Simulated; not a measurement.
Molecular dynamics on a 2×2×1 supercell (16 atoms) of In2AsN (ordering on wurtzite), relaxed with r2SCAN. Forces come from PBEsol in a plane-wave code: Langevin thermostat and barostat (NPT), 800 K, steps of 2 fs. Computed, non-magnetic; the trajectory is short and the cell small, so nothing here is a converged average. The structure comes from a prototype and may be hypothetical.

```yaml
crystal:
  lattice:
    - [7.771458705, 1.0e-10, 0.0]
    - [-3.8857293525, 6.7302806629, 0.0]
    - [0.0, 0.0, 6.5723245607]
  atoms:
    - { symbol: "N", position: [0.3333333333, 0.1666666667, 0.0019161001] }
    - { symbol: As, position: [0.1666666667, 0.3333333333, 0.4898705546] }
    - { symbol: In, position: [0.3333333333, 0.1666666667, 0.6723088924] }
    - { symbol: In, position: [0.1666666667, 0.3333333333, 0.085904453] }
    - { symbol: "N", position: [0.3333333333, 0.6666666667, 0.0019161001] }
    - { symbol: As, position: [0.1666666667, 0.8333333333, 0.4898705546] }
    - { symbol: In, position: [0.3333333333, 0.6666666667, 0.6723088924] }
    - { symbol: In, position: [0.1666666667, 0.8333333333, 0.085904453] }
    - { symbol: "N", position: [0.8333333333, 0.1666666667, 0.0019161001] }
    - { symbol: As, position: [0.6666666667, 0.3333333333, 0.4898705546] }
    - { symbol: In, position: [0.8333333333, 0.1666666667, 0.6723088924] }
    - { symbol: In, position: [0.6666666667, 0.3333333333, 0.085904453] }
    - { symbol: "N", position: [0.8333333333, 0.6666666667, 0.0019161001] }
    - { symbol: As, position: [0.6666666667, 0.8333333333, 0.4898705546] }
    - { symbol: In, position: [0.8333333333, 0.6666666667, 0.6723088924] }
    - { symbol: In, position: [0.6666666667, 0.8333333333, 0.085904453] }
kpoints:
  mp_grid: { grid: [3, 3, 3] }
hamiltonian:
  xc: pbesol
scf:
  occupations: { method: fermi_dirac, width: 0.069 }
md:
  ensemble: npt_langevin
  temperature: 800
  timestep: 2.0
  n_steps: 40
  initial_velocities: maxwell_boltzmann
  seed: 8736
```

Command: `dft run input.yaml --threads 4 --pin off --max-ram 3686MiB --backend cpu --events-out ev --progress --plain --runs-dir out`. It ended after 7.6 min on 4 threads of Intel(R) Xeon(R) Processor @ 2.50GHz (Skylake/Cascade Lake), on a shared host; peak host memory 1.6 GiB.

```
step  t (fs)  T (K)  free energy F from step 0 (meV/atom)  kinetic energy (meV/atom)  pressure (GPa)  volume (Å³/atom)  largest force (eV/Å)
   0       0    750                                   0.0                       96.9           -0.28             21.48                  0.18
   1       2    812                                   1.0                      104.9           -0.26             21.48                  0.31
   2       4    728                                   3.5                       94.1           -0.30             21.48                  0.46
   3       6    699                                   7.3                       90.3           -0.28             21.48                  0.63
   4       8    663                                  12.2                       85.7           -0.25             21.48                  0.80
   5      10    589                                  17.7                       76.1           -0.22             21.48                  0.98
   6      12    552                                  23.7                       71.4           -0.16             21.48                  1.16
   7      14    493                                  30.0                       63.8           -0.10             21.48                  1.32
   8      16    497                                  36.4                       64.3            0.01             21.49                  1.44
   9      18    520                                  42.9                       67.2            0.15             21.49                  1.54
  10      20    564                                  49.4                       72.9            0.32             21.49                  1.65
  11      22    478                                  55.1                       61.7            0.38             21.48                  1.75
  12      24    460                                  59.6                       59.5            0.49             21.48                  1.82
  13      26    451                                  63.6                       58.3            0.61             21.47                  1.88
  14      28    463                                  66.9                       59.9            0.71             21.46                  1.93
  15      30    455                                  69.2                       58.8            0.77             21.45                  2.01
  16      32    418                                  70.5                       54.1            0.76             21.45                  2.06
  17      34    444                                  71.0                       57.4            0.76             21.45                  2.07
  18      36    472                                  70.9                       61.0            0.75             21.45                  2.07
  19      38    509                                  70.1                       65.8            0.72             21.45                  2.04
  20      40    525                                  68.7                       67.9            0.63             21.46                  2.00
  21      42    587                                  66.9                       75.9            0.56             21.46                  1.95
  22      44    641                                  64.6                       82.9            0.47             21.47                  1.90
  23      46    666                                  62.7                       86.0            0.37             21.48                  1.86
```

The temperature starts at 750 K, is lowest at step 16 (418 K, 32 fs) and ends at 666 K. The atoms start on their lattice sites with kinetic energy alone, so much of it first passes into potential energy. The job's limit cut the run after 23 of 40 steps.

Positions (Å) and forces (eV/Å) at step 23:
```
cell (Å): 7.771 0.000 0.000; -3.885 6.730 0.000; 0.000 0.000 6.572
N    2.015   1.221   0.064    -0.121  -0.216   0.137
As   0.027   2.265   3.229     0.148  -1.274   0.132
In   2.065   1.238   4.536    -0.772  -0.863  -0.976
In  -0.037   2.279   0.659     0.352   0.126  -1.044
N    0.001   4.546  -0.131     0.024  -0.256   0.764
As  -2.004   5.614   3.024    -0.372   0.337   1.759
In  -0.041   4.453   4.324    -1.426   0.461   0.624
In  -1.978   5.620   0.461     0.552   0.102  -0.437
N    6.001   1.041  -0.095    -0.555   0.238   0.598
As   3.922   2.225   3.131    -0.281   0.317   0.848
In   5.773   1.131   4.345     0.931  -0.546   0.254
In   3.975   2.278   0.652     0.069  -0.550  -1.455
N    3.958   4.380  -0.048    -0.255   0.473  -0.142
As   1.826   5.510   3.203     0.467   1.430  -1.086
In   3.703   4.459   4.369     1.606   0.058   0.056
In   2.030   5.544   0.497    -0.366   0.164  -0.033
```
